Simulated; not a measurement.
An input and the part of its output that reports the observables at the nuclei.

The cell is a structure deposited in the COD, its atoms then relaxed with PBE in this cell.

```yaml
crystal:
  lattice:
    - [11.6576, 0.0, 0.0]
    - [0.0, 3.891, 0.0]
    - [0.0, 0.0, 8.965]
  atoms:
    - { symbol: Ca, position: [0.6703984551, 0.25, 0.4500393036] }
    - { symbol: Ca, position: [0.8296015449, 0.75, 0.9500393036] }
    - { symbol: Ca, position: [0.1703984551, 0.25, 0.0499606964] }
    - { symbol: Ca, position: [0.3296015449, 0.75, 0.5499606964] }
    - { symbol: Ca, position: [0.0896603539, 0.25, 0.6089410232] }
    - { symbol: Ca, position: [0.4103396461, 0.75, 0.1089410232] }
    - { symbol: Ca, position: [0.5896603539, 0.25, 0.8910589768] }
    - { symbol: Ca, position: [0.9103396461, 0.75, 0.3910589768] }
    - { symbol: B, position: [0.3346370038, 0.25, 0.8182686559] }
    - { symbol: B, position: [0.1653629962, 0.75, 0.3182686559] }
    - { symbol: B, position: [0.8346370038, 0.25, 0.6817313441] }
    - { symbol: B, position: [0.6653629962, 0.75, 0.1817313441] }
    - { symbol: "N", position: [0.2864512004, 0.25, 0.6828514006] }
    - { symbol: "N", position: [0.2135487996, 0.75, 0.1828514006] }
    - { symbol: "N", position: [0.7864512004, 0.25, 0.8171485994] }
    - { symbol: "N", position: [0.7135487996, 0.75, 0.3171485994] }
    - { symbol: "N", position: [0.8779888672, 0.25, 0.5418845035] }
    - { symbol: "N", position: [0.6220111328, 0.75, 0.0418845035] }
    - { symbol: "N", position: [0.3779888672, 0.25, 0.9581154965] }
    - { symbol: "N", position: [0.1220111328, 0.75, 0.4581154965] }
    - { symbol: Cl, position: [0.4393548824, 0.25, 0.3473463848] }
    - { symbol: Cl, position: [0.0606451176, 0.75, 0.8473463848] }
    - { symbol: Cl, position: [0.9393548824, 0.25, 0.1526536152] }
    - { symbol: Cl, position: [0.5606451176, 0.75, 0.6526536152] }
kpoints:
  mp_grid: { grid: [3, 7, 3] }
scf:
  occupations: { method: fermi_dirac, width: 0.02 }
hamiltonian:
  xc: r2scan
  pseudopotentials: { kind: paw }
output:
  forces: true
  stress: true
  populations: true
  efg:
    quadrupole_moments_barn: { Ca: -0.0408, B: 0.04059, "N": 0.02044, Cl: -0.08112 }
    contact_densities: true
```

```sh
dft run input.yaml --threads 1 --pin off --max-ram 3072MiB --backend cpu --events-out ev --progress --plain --runs-dir out
```

Of the output, the block on the nuclei alone is shown; the set-up, the SCF iterations, energies, forces and stress are cut. One atom of each set with nearly equal values is shown.

```
--- PAW observables at the nuclei: V_zz in 10²¹ V/m², potentials from the cell's mean, atoms counted from 1 ---
  atom   1  Ca V_zz =    -3.451368   η = 0.4288   by run symmetry: allowed   C_q = +3.4049 MHz
            electrostatic potential = -2212.744707 V   contact ρ = 41204.169232 e/Å³
  atom   5  Ca V_zz =    +3.249321   η = 0.7718   by run symmetry: allowed   C_q = -3.2056 MHz
            electrostatic potential = -2213.096937 V   contact ρ = 41204.219933 e/Å³
  atom   9  B  V_zz =    -3.577309   η = 0.0307   by run symmetry: allowed   C_q = -3.5110 MHz
            electrostatic potential = -323.886715 V   contact ρ = 486.596408 e/Å³
  atom  13  N  V_zz =    +0.901732   η = 0.0548   by run symmetry: allowed   C_q = +0.4457 MHz
            electrostatic potential = -514.000727 V   contact ρ = 1410.805040 e/Å³
  atom  17  N  V_zz =    +0.488187   η = 0.1884   by run symmetry: allowed   C_q = +0.2413 MHz
            electrostatic potential = -513.678103 V   contact ρ = 1410.631305 e/Å³
  atom  21  Cl V_zz =    -1.670795   η = 0.6224   by run symmetry: allowed   C_q = +3.2772 MHz
            electrostatic potential = -1774.333148 V   contact ρ = 24059.153193 e/Å³
```

The run took 2.7 min of wall time (2.7 min of CPU time) and 1.7 GiB at its peak, on 1 thread of Arm Neoverse V1 (aarch64; 8 cores open to the job, memory cap 3.0 GiB, no GPU), a shared host with a load of 0.4 a core.

The largest force is 0.4 eV/Å, so the atoms aren't at the calculated equilibrium and relaxing them would move these values.
